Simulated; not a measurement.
Steps from a short run of molecular dynamics on a 2×2×2 supercell (16 atoms) of SnS (rocksalt), relaxed with r2SCAN; forces from PBE in a PAW code, 2×2×2 mesh, Fermi-Dirac smearing of 0.069 eV, a Langevin thermostat at fixed volume, set at 800 K. Spin polarisation is off, nuclei are classical, and the run is far too short for thermal averages. The structure comes from a prototype and may be hypothetical.

Cell vectors in Å:
```
0.0000 5.8071 5.8071
5.8071 0.0000 5.8071
5.8071 5.8071 0.0000
```

Q: At 3 fs the positions in Å are
```
Sn   0.007   0.005  -0.005
S    2.907   2.911   2.922
Sn   2.896   2.891   0.002
S    5.780   5.785   2.919
Sn   2.900  -0.004   2.909
S    5.812   2.906   5.818
Sn   5.811   2.911   2.908
S    8.699   5.806   5.805
Sn   0.009   2.907   2.903
S    2.907   5.805   5.795
Sn   2.923   5.802   2.898
S    5.794   8.724   5.819
Sn   2.888   2.910   5.802
S    5.807   5.807   8.704
Sn   5.807   5.811   5.801
S    8.705   8.708   8.702
```
What are the forces, and how far does the free energy (smearing included) lie above that of step 0, with the atoms on their sites?

A: 0.4 meV an atom; forces in eV/Å:
```
Sn  -0.029  -0.013  -0.028
S   -0.033  -0.029  -0.054
Sn   0.018   0.046  -0.020
S    0.078   0.059  -0.047
Sn   0.056  -0.015   0.002
S   -0.042   0.016  -0.004
Sn   0.006  -0.034  -0.009
S    0.033  -0.013  -0.021
Sn  -0.027   0.038  -0.001
S   -0.043  -0.005   0.039
Sn  -0.056   0.012  -0.009
S    0.032  -0.017  -0.022
Sn   0.033  -0.021   0.019
S   -0.059  -0.053   0.058
Sn   0.014  -0.011   0.036
S    0.017   0.039   0.063
```

Q: At 24 fs the positions in Å are
```
Sn   0.075   0.009  -0.076
S    2.917   2.947   2.939
Sn   2.854   2.817   0.000
S    5.668   5.658   3.021
Sn   2.841  -0.008   2.960
S    5.847   2.850   5.827
Sn   5.839   2.945   2.917
S    8.695   5.753   5.775
Sn   0.061   2.922   2.882
S    2.947   5.741   5.769
Sn   3.025   5.779   2.872
S    5.763   8.817   5.931
Sn   2.784   2.947   5.791
S    5.766   5.839   8.720
Sn   5.826   5.842   5.732
S    8.687   8.746   8.614
```
What are the forces, and how far does the free energy (smearing included) lie above that of step 0, with the atoms on their sites?

A: 17.0 meV an atom; forces in eV/Å:
```
Sn  -0.220   0.015  -0.158
S   -0.170  -0.038  -0.206
Sn   0.081   0.307  -0.064
S    0.543   0.465  -0.307
Sn   0.428  -0.097  -0.077
S   -0.129   0.331   0.201
Sn  -0.005  -0.343   0.000
S    0.035  -0.064   0.005
Sn  -0.161   0.287  -0.103
S   -0.186   0.040   0.058
Sn  -0.568   0.048  -0.075
S    0.129  -0.304  -0.343
Sn   0.256  -0.130   0.072
S   -0.153  -0.448   0.202
Sn   0.043  -0.131   0.412
S    0.078   0.061   0.383
```

Q: At 27 fs the positions in Å are
```
Sn   0.084   0.007  -0.087
S    2.913   2.948   2.934
Sn   2.849   2.808  -0.002
S    5.665   5.649   3.034
Sn   2.832  -0.007   2.966
S    5.849   2.833   5.823
Sn   5.839   2.948   2.916
S    8.695   5.747   5.770
Sn   0.069   2.924   2.882
S    2.952   5.724   5.771
Sn   3.042   5.774   2.871
S    5.758   8.823   5.949
Sn   2.771   2.952   5.793
S    5.761   5.846   8.727
Sn   5.829   5.846   5.721
S    8.686   8.759   8.600
```
What are the forces, and how far does the free energy (smearing included) lie above that of step 0, with the atoms on their sites?

A: 20.9 meV an atom; forces in eV/Å:
```
Sn  -0.242   0.030  -0.166
S   -0.165  -0.012  -0.213
Sn   0.079   0.334  -0.065
S    0.585   0.499  -0.353
Sn   0.474  -0.108  -0.088
S   -0.126   0.383   0.249
Sn   0.010  -0.395   0.020
S    0.029  -0.088   0.025
Sn  -0.183   0.313  -0.135
S   -0.199   0.083   0.038
Sn  -0.658   0.059  -0.091
S    0.140  -0.340  -0.403
Sn   0.283  -0.157   0.073
S   -0.141  -0.492   0.199
Sn   0.051  -0.143   0.490
S    0.065   0.032   0.420
```

Time and hardware: the PBE dynamics run behind this (16 atoms in its input) took 2.2 min of wall time on 4 threads of Intel Xeon at 2.5 GHz (Skylake/Cascade Lake), with a peak memory of 1.4 GiB. Command: `dft run input.yaml --threads 4 --pin off --max-ram 3686MiB --backend cpu --events-out ev --progress --plain --runs-dir out`. The host was shared, so the time is rough. The program was a development build.
